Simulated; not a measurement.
Single sheet of InP (a trial structure of the honeycomb type):

```yaml
crystal:
  lattice:
    - [4.20116, 0.00000, 0.00000]
    - [-2.10058, 3.63831, 0.00000]
    - [0.00000, 0.00000, 28.00000]
  periodic: [true, true, false]
  atoms:
    - { symbol: In, position: [0.33333, 0.66667, 0.50910] }
    - { symbol: P, position: [0.66667, 0.33333, 0.49090] }
```

All numbers below come from DFT PBE+D3(BJ), scalar-relativistic, plane waves, PAW. Plane waves to 420 eV, a k mesh through Γ of 6×6×1 on the computed 4-atom cell and Gaussian smearing (0.02 eV); no spin polarisation. No periodic images along c.

Two copies are stacked at this cell; shifts count in fractions of a and b, turns are about the origin, and heights relax. Binding counts from two free sheets, negative where bound; one atom of each layer keeps its place in the plane.

(1) What binding, spacing and gap does each stacking have?

Gaps are read on the k points sampled, so a band crossing between them can be missed.

## Answers

(1)
```
                                                       stacking binding (meV/Å²) centre to centre (Å) between outer atoms (Å) gap (mesh and path)
                                  Upper layer shifted by (0, 0)              -9.0                  4.43                     3.89              0.17 eV
                          Upper layer shifted by (0.333, 0.667)             -21.3                  3.45                     2.92              0.96 eV
                          Upper layer shifted by (0.667, 0.333)             -34.1                  3.43                     2.81              0.37 eV
                                Upper layer shifted by (0.5, 0)             -26.2                  3.36                     2.75              0.51 eV
        Upper layer turned by 180 degrees and shifted by (0, 0)             -64.7                  2.93                     2.20              0.41 eV
Upper layer turned by 180 degrees and shifted by (0.333, 0.667)             -11.0                  4.18                     3.63              0.28 eV
Upper layer turned by 180 degrees and shifted by (0.667, 0.333)             -17.2                  3.69                     3.13              0.57 eV
      Upper layer turned by 180 degrees and shifted by (0.5, 0)             -15.2                  3.75                     3.17              0.42 eV
```

Wall-clock times, where recorded: PBE+D3(BJ) cell relaxation (2 atoms), 1.7 min; PBE+D3(BJ) relaxation (8 runs, 4 atoms), 2 to 6.4 min each. They ran on one thread of Intel Xeon at 2.5 GHz (Skylake/Cascade Lake). Launch command: `dft run input.yaml --threads 1 --pin off --max-ram 2560MiB --backend cpu --events-out ev --progress --plain --runs-dir out`. This isn't a like-for-like benchmark. The hosts were shared, so the times are rough. The program was a development build.
